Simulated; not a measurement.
## B started in the widest void in zincblende BN, 65 atoms, charge 0

All numbers come from an electronic-structure code (PAW, plane waves, no spin–orbit coupling) at the single k point (¼, ¼, ¼) without its symmetry partners. The atoms were relaxed with PBEsol in a fixed cell; other functionals are single points on those atoms unless said otherwise. The valence top and gap of the host come from its small cell on a dense mesh, with the band extrema sought between the mesh points, lined up by the mean potential, PBEsol gap 4.30 eV, HSE06 gap 5.80 eV.

Relaxed structure:

```
B N
1.0
     7.21159    0.00000    0.00000
     0.00000    7.21159    0.00000
     0.00000    0.00000    7.21159
B N
33 32
Direct
  0.99890 0.99926 0.00127
  0.99691 0.99721 0.50392
  0.00144 0.50118 0.00005
  0.99599 0.50363 0.50547
  0.49993 0.99944 0.00123
  0.49565 0.99914 0.50360
  0.50543 0.50463 0.99838
  0.46186 0.45195 0.45686
  0.24771 0.24520 0.99609
  0.23445 0.24487 0.52053
  0.25099 0.75015 0.00227
  0.25001 0.74933 0.50398
  0.75650 0.25169 0.99474
  0.75534 0.25189 0.50194
  0.75084 0.75221 0.00049
  0.74584 0.74978 0.50659
  0.24109 0.99238 0.25320
  0.24878 0.99665 0.75407
  0.24369 0.50918 0.25658
  0.25106 0.50063 0.75396
  0.75216 0.99799 0.25257
  0.74850 0.00074 0.75070
  0.76251 0.51026 0.25126
  0.74739 0.50569 0.74856
  0.99704 0.24968 0.25112
  0.99695 0.25052 0.75425
  0.99913 0.75109 0.25330
  0.99895 0.75034 0.75295
  0.56353 0.27783 0.21856
  0.49918 0.25083 0.75180
  0.49966 0.75186 0.25306
  0.50404 0.74761 0.74937
  0.37287 0.29060 0.31552
  0.12347 0.12415 0.12660
  0.11629 0.12112 0.63528
  0.12416 0.62599 0.12632
  0.12542 0.62541 0.62909
  0.63609 0.12175 0.11863
  0.62300 0.12824 0.62407
  0.62718 0.62844 0.12738
  0.63175 0.63298 0.63384
  0.37314 0.37284 0.11812
  0.36814 0.36964 0.63425
  0.37474 0.87649 0.12838
  0.37447 0.87369 0.62915
  0.87964 0.37767 0.12387
  0.87532 0.37676 0.62930
  0.87600 0.87522 0.12756
  0.87449 0.87685 0.62825
  0.34664 0.10877 0.39137
  0.37527 0.12312 0.87703
  0.37082 0.62914 0.37382
  0.37648 0.62573 0.87846
  0.87621 0.12344 0.37749
  0.87581 0.12578 0.87541
  0.87805 0.63157 0.37854
  0.87695 0.62612 0.87863
  0.11499 0.37524 0.38009
  0.12514 0.37515 0.87739
  0.12088 0.87128 0.37840
  0.12519 0.87425 0.87889
  0.65292 0.38333 0.37090
  0.62613 0.37656 0.87550
  0.62259 0.87810 0.37703
  0.62489 0.87791 0.87811
```

Chemical potentials μ are those of reference phases of the elements at zero temperature by the same functional (the usual solids, diamond for C, grey Sn, and the molecules H2, N2, O2, F2, Cl2, Br2 and S8).

```csv
functional,E(defect) − E(host) − Σ nμ + q·E_VBM (eV),monopole (eV),alignment (eV),formation energy at E_F = VBM (eV),moment (μB),"wall time, shared host"
PBEsol,12.53,0.00,0.00,12.53,1.0,37 s on NVIDIA H100 (relaxation)
```

(1) Estimate the formation energy and moment that HSE06 gives on these atoms.

HSE06 one-electron levels near the gap (the ten most localised at most), from the host's valence top:

```csv
level (eV),spin,filling,atoms sharing it,element of the atom with most weight
0.06,up,1.00,6.1,N
0.08,down,1.00,5.8,N
1.73,up,1.00,10.7,B
1.93,down,1.00,9.4,B
2.50,up,1.00,8.8,B
4.77,down,0.00,7.7,B
```

All elements are taken at their own reference at once; growth conditions shift these energies, within the limits that competing phases set.

One k point and a cell of this size can leave errors of several tenths of an eV in such numbers.

Answers

(1) 13.10 eV at E_F = VBM, moment 1.0 μB.
